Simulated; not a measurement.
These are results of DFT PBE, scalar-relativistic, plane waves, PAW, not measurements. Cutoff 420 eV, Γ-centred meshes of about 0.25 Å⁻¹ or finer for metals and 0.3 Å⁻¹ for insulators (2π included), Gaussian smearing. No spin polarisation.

All energies are static (0 K, no zero-point motion).

Compare these two cells of In₆GeO, each relaxed at this level.

A.

```
CELL_PARAMETERS angstrom
5.80991 0.00000 0.00000
-2.90495 5.03153 0.00000
0.00000 0.00000 6.99875
ATOMIC_POSITIONS crystal
In 0.34680 0.00000 0.20941
In 0.00000 0.34680 0.20941
In 0.65320 0.65320 0.20941
In 0.00000 0.65320 0.79059
In 0.65320 0.00000 0.79059
In 0.34680 0.34680 0.79059
Ge 0.00000 0.00000 0.50000
O 0.00000 0.00000 0.00000
```

B.

```
CELL_PARAMETERS angstrom
3.62846 -5.08593 0.00000
3.62846 5.08593 0.00000
-0.95282 0.00000 5.27064
ATOMIC_POSITIONS crystal
In 0.04989 0.39640 0.65043
In 0.60360 0.95011 0.34957
In 0.26176 0.98350 0.76539
In 0.01650 0.73824 0.23461
In 0.34562 0.35894 0.23359
In 0.64106 0.65438 0.76641
Ge 0.73626 0.26374 0.00000
O 0.34532 0.65468 0.00000
```

Question: Which would you expect to be lower, and how large is the difference?

Answer: A is lower, by 8 meV/atom. A has space group P-31m (No. 162), 25.6 Å³/atom and no gap on its mesh; B has space group C2 (No. 5), 24.3 Å³/atom and no gap. Counting Ge or In atoms around O (for each partner element, those within 1.25 times its shortest distance or 1.15 times the sum of covalent radii, where it is the nearest in units of that sum or under 1.3; the shortest distance is added where it is long for a bond), A has O 6 from 2.5 Å and B has O 6. The lower one is the more open, so pressure narrows the difference. In A, around In lie 1 O at 2.49 Å and 1 Ge at 2.86 Å; Ge has 6 In at 2.86 Å and 2 O at 3.50 Å; O is surrounded by 6 In at 2.49 Å and 2 Ge at 3.50 Å. In B, In on its first site is surrounded by 1 O at 2.50 Å, 1 Ge at 2.84 Å and 1 In at 3.08 Å; Ge has 6 In at 2.84–3.05 Å; O has 2 In at 2.34 Å, 2 In at 2.50 Å and 2 In at 2.68 Å; 2 more sites not described. Both come from trial cells of a structure search, whose lowest cell (Cm, 24.8 Å³/atom) lies 53 meV/atom below the lower of the two.

The k mesh leaves some 4 meV/atom of noise in the energy of each metallic cell. Cells relaxed within their symmetry can be saddle points. Some types were kept out of the candidates beforehand, so the set may lack a known form.

Cost: 3 of the runs behind this (PBE cell relaxation; inputs of 8 atoms) took 1.9 to 2.8 min of wall time each, on 1 to 4 threads of Arm Neoverse V2. Launch command of the longest: `dft run input.yaml --threads 1 --pin off --max-ram 2560MiB --backend cpu --events-out ev --progress --plain --runs-dir out`. The hosts were shared with other jobs. The program was a development build.
